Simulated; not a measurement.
All numbers below come from DFT PBE, scalar-relativistic, plane waves, PAW. All cells share a 420 eV cutoff and Γ-centred k meshes spaced at most about 0.3 Å⁻¹ (about 0.25 or finer for metals, 2π included). No spin polarisation.

All energies are static (0 K, no zero-point motion).

Two relaxed structures of SnGe2:

A.

Space group P-3m1 (No. 164). a = 4.292 Å, b = 4.292 Å, c = 10.534 Å, α = 90.00°, β = 90.00°, γ = 120.00°
```json
{"atom": "Sn", "site": "2c", "symmetry": "3m.", "x": "0.0000", "y": "0.0000", "z": "0.8636"}
{"atom": "Ge", "site": "2d", "symmetry": "3m.", "x": "0.3333", "y": "0.6667", "z": "0.7734"}
{"atom": "Ge", "site": "2d", "symmetry": "3m.", "x": "0.3333", "y": "0.6667", "z": "0.5363"}
```

B.

Space group P-3m1 (No. 164). a = 4.278 Å, b = 4.278 Å, c = 10.655 Å, α = 90.00°, β = 90.00°, γ = 120.00°
```csv
atom,site,symmetry,x,y,z
Sn,2d,3m.,0.3333,0.6667,0.5595
Ge,2c,3m.,0.0000,0.0000,0.8822
Ge,2d,3m.,0.3333,0.6667,0.8115
```

Question: Which arrangement of the elements on these sites is preferred, and by what margin?

Answer: A is lower, by 51 meV/atom. The two share one framework of sites and differ in which element sits where. A has Sn and Ge ordered on diamond sites, space group P-3m1 (No. 164), 28.0 Å³/atom and no gap on its mesh; B has Sn and Ge ordered on diamond sites, space group P-3m1 (No. 164), 28.1 Å³/atom and no gap. Counting Ge atoms around Sn (those within 1.25 times the shortest such distance or 1.15 times the sum of covalent radii), A has Sn 3 and B has Sn 1. Even the lower one lies +0.04 eV/atom against the reference forms of the elements (uncorrected), so neither is stable at this level. In A, Sn is surrounded by 3 Ge at 2.65 Å and 1 Sn at 2.87 Å; Ge on its first site is surrounded by 1 Ge at 2.50 Å and 3 Sn at 2.65 Å; around Ge on its second site lie 4 Ge at 2.50–2.59 Å. In B, Sn is surrounded by 1 Ge at 2.68 Å and 3 Sn at 2.78 Å; around Ge on its first site lie 4 Ge at 2.51–2.58 Å; Ge on its second site is surrounded by 3 Ge at 2.58 Å and 1 Sn at 2.68 Å. Both come from invented guesses.

The zero gap of P-3m1 at 28.0 Å³/atom, P-3m1 at 28.1 Å³/atom may come from the functional, which often closes small gaps. Cells relaxed within their symmetry can be saddle points.
